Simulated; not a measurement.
All numbers below come from an electronic-structure code, DFT PBE, scalar-relativistic, plane waves, PAW. All cells share a 420 eV cutoff and Γ-centred k meshes spaced at most about 0.3 Å⁻¹ (about 0.25 or finer for metals, 2π included). No spin polarisation.

Temperature and zero-point effects are left out.

Two forms of HfSi3 were relaxed alike.

A.

```yaml
crystal:
  lattice:
    - [-1.89172, 1.89172, 4.41936]
    - [1.89172, -1.89172, 4.41936]
    - [1.89172, 1.89172, -4.41936]
  atoms:
    - { symbol: Hf, position: [0.00000, 0.00000, 0.00000] }
    - { symbol: Si, position: [0.50000, 0.50000, 0.00000] }
    - { symbol: Si, position: [0.25000, 0.75000, 0.50000] }
    - { symbol: Si, position: [0.75000, 0.25000, 0.50000] }
```

B.

```yaml
crystal:
  lattice:
    - [3.97405, 0.00000, 0.00000]
    - [0.00000, 3.97405, 0.00000]
    - [0.00000, 0.00000, 3.97405]
  atoms:
    - { symbol: Hf, position: [0.00000, 0.00000, 0.00000] }
    - { symbol: Si, position: [0.00000, 0.50000, 0.50000] }
    - { symbol: Si, position: [0.50000, 0.00000, 0.50000] }
    - { symbol: Si, position: [0.50000, 0.50000, 0.00000] }
```

Question: Which is lower in energy, and by how much?

Answer: A is lower, by 67 meV/atom. A has the TiAl3 (D0_22) type, space group I4/mmm (No. 139), 15.8 Å³/atom and no gap on its mesh; B has the Cu3Au (L1_2) type, space group Pm-3m (No. 221), 15.7 Å³/atom and no gap. In A, Hf is surrounded by 4 Si at 2.68 Å and 8 Si at 2.91 Å; Si on a site of symmetry 4/mmm has 4 Hf at 2.68 Å and 8 Si at 2.91 Å; around Si on a site of symmetry -4m2 lie 4 Si at 2.68 Å, 4 Hf at 2.91 Å and 4 Si at 2.91 Å. In B, Hf is surrounded by 12 Si at 2.81 Å; Si has 4 Hf at 2.81 Å and 8 Si at 2.81 Å. Both come from invented guesses.

These runs have no spin–orbit coupling, which can matter for Hf. Cells relaxed within their symmetry can be saddle points.
